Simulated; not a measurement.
## From the elastic tensor of SiSnGe₂ to moduli and sound speeds

These are results of DFT PBE, scalar-relativistic, plane waves, PAW, not measurements. Cutoff 420 eV, 12×12×12 k-points (Γ-centred), Fermi-Dirac smearing of 0.15 eV. No spin polarisation.

Symmetry: R3m, No. 160, trigonal system. The conventional cell has a = 4.173 Å, b = 4.173 Å, c = 20.563 Å, α = 90.00°, β = 90.00°, γ = 120.00°. Around Si (site symmetry 3m) lie 4 Ge at 2.42 to 2.52 Å. Sn (site symmetry 3m) is surrounded by 4 Ge at 2.61 to 2.69 Å. Around Ge (site symmetry 3m) lie 1 Si at 2.42 Å and 3 Sn at 2.61 Å. Ge (site symmetry 3m) has 3 Si at 2.52 Å and 1 Sn at 2.69 Å as nearest neighbours.

The cell was built by swapping an element in a database structure (itself possibly hypothetical) and relaxing; it need not be the stable form of this composition. In a metal, frequencies and elastic constants depend on the k mesh and the smearing, soft modes and shear constants most.

Relaxed-ion constants (GPa, on the Cartesian axes of the calculation):
C11 = 104.2, C12 = 31.8, C13 = 26.0, C14 = -7.9, C22 = 104.2, C23 = 26.0, C24 = 7.9, C33 = 117.8, C44 = 33.3, C55 = 33.3, C56 = -7.9, C66 = 36.2 GPa; the others vanish.

Density 4.692 g/cm³; 4 atoms in 103.36 Å³.

The values that follow are for a polycrystal of randomly turned grains, by Hill's mean where one number stands.

With S = C⁻¹: B_V = (C11+C22+C33+2(C12+C13+C23))/9, G_V = (C11+C22+C33−C12−C13−C23+3(C44+C55+C66))/15, 1/B_R = S11+S22+S33+2(S12+S13+S23), 15/G_R = 4(S11+S22+S33−S12−S13−S23)+3(S44+S55+S66); Hill is their mean. Then v_l = √((B+4G/3)/ρ), v_t = √(G/ρ), v_m = [(2/v_t³+1/v_l³)/3]^(−1/3) and Θ = (ħ/k_B)·v_m·(6π²n/V)^(1/3) for n atoms in the volume V; E = 9BG/(3B+G), ν = (3B−2G)/(2(3B+G)) and A^U = 5G_V/G_R + B_V/B_R − 6.

| Quantity | Value |
| --- | --- |
| Bulk modulus, Voigt / Reuss / Hill | 54.9 / 54.8 / 54.9 GPa |
| Shear modulus, Voigt / Reuss / Hill | 36.7 / 34.7 / 35.7 GPa |
| Young's modulus | 88 GPa |
| Poisson ratio | 0.232 |
| Pugh ratio B/G | 1.54 (under 1.75, the rule of thumb for brittle) |
| Universal anisotropy index | 0.29 |
| Longitudinal and transverse sound speeds | 4674 and 2759 m/s |
| Debye temperature from the mean sound speed | 308 K |

Cost: 1 run of about 57 core-minutes, on Intel Xeon Platinum 8259CL (Skylake/Cascade Lake) (shared hosts).

The bond lengths show how a shared in-plane lattice divides the size mismatch between Si and Sn. The Si–Ge bonds inclined to the trigonal axis are stretched to 2.52 Å, while the axial one, free to relax along c, stays at 2.42 Å. For Sn–Ge the order is reversed, with 2.61 Å inclined and 2.69 Å axial, as expected for compression in the plane.

The elastic anisotropy needs no weakly bonded layers. A diamond-type network is stiffest along its bond directions, and one of these lies along c, so C33 exceeds C11 and a finite C14 appears even in the cubic parent viewed on trigonal axes. Chemical ordering and internal strain probably only modify this pattern. The sizeable shear modulus relative to the bulk modulus reflects directional sp³ bonds that resist bending, in line with the brittle Pugh ratio. The tensor is positive definite, so the cell resists small homogeneous strains, but this doesn't exclude instabilities at finite wavevector.
